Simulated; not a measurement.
Level of theory: DFT PBE, scalar-relativistic, plane waves, PAW. Plane waves to 420 eV, an 8×8×8 mesh through Γ for the 12-atom cell and 0.02 eV Gaussian smearing; no spin polarisation.

Energies over the elements count from the elements' standard structures at the same level (O₂ as a molecule), with no fitted energy shifts.

Question: Give a relaxed trial structure of an orthorhombic semiconductor made of Be, O and Zn, with a gap near 0.8 eV, a formation energy near −1.34 eV/atom and about 10 Å³ per atom, in a cell of 12 atoms. Its symmetry should be Cmmm (No. 65).

Answer: BeZn5O6, space group Cmmm (No. 65). Around Be lie 2 O at 1.79 Å and 4 O at 2.10–2.14 Å; around Zn on a site of symmetry m2m lie 5 O at 2.05–2.15 Å; around Zn on a site of symmetry mmm lie 6 O at 2.10–2.24 Å; O on a site of symmetry m2m has 6 Zn at 2.11–2.24 Å; 4 more sites not described.

```xyz
12
Lattice="2.1383 -6.4761 0.0000 2.1383 6.4761 0.0000 0.0000 0.0000 4.1962" Properties=species:S:1:pos:R:3 pbc="T T T"
Be    0.0000    0.0000    0.0000
Zn    2.1383    2.0491    0.0000
Zn    2.1383   -2.0491    0.0000
Zn    2.1383    0.0000    2.0981
Zn    2.1383   -4.3791    2.0981
Zn    2.1383    4.3791    2.0981
O     2.1383    2.2449    2.0981
O     2.1383   -2.2449    2.0981
O     0.0000    0.0000    2.0981
O     2.1383   -4.6893    0.0000
O     2.1383    4.6893    0.0000
O     2.1383    0.0000    0.0000
```

- Volume per atom: 9.68 Å³
- Density: 6.17 g/cm³
- Energy over the elements: −1.343 eV/atom
- Gap on the 8×8×8 mesh of the 12-atom cell: 0.75 eV

The cell was found from a structure generator's guess, not taken from experiment. The answer needn't be unique; the calculation gave this one.

Kohn–Sham gaps at this level usually fall short of measured ones. A structure relaxed within its symmetry needn't be a true minimum.

Wall times with 12 atoms in the input, where recorded: PBE single point, 24 s; PBE cell relaxation (2 runs), 5.1 to 12 min each. They ran on one thread of Intel Xeon at 2.5 GHz (Skylake/Cascade Lake). Launch command: `dft run input.yaml --threads 1 --pin off --max-ram 2560MiB --backend cpu --events-out ev --progress --plain --runs-dir out`. This isn't a like-for-like benchmark. The hosts were shared with other jobs. The program was a development build.
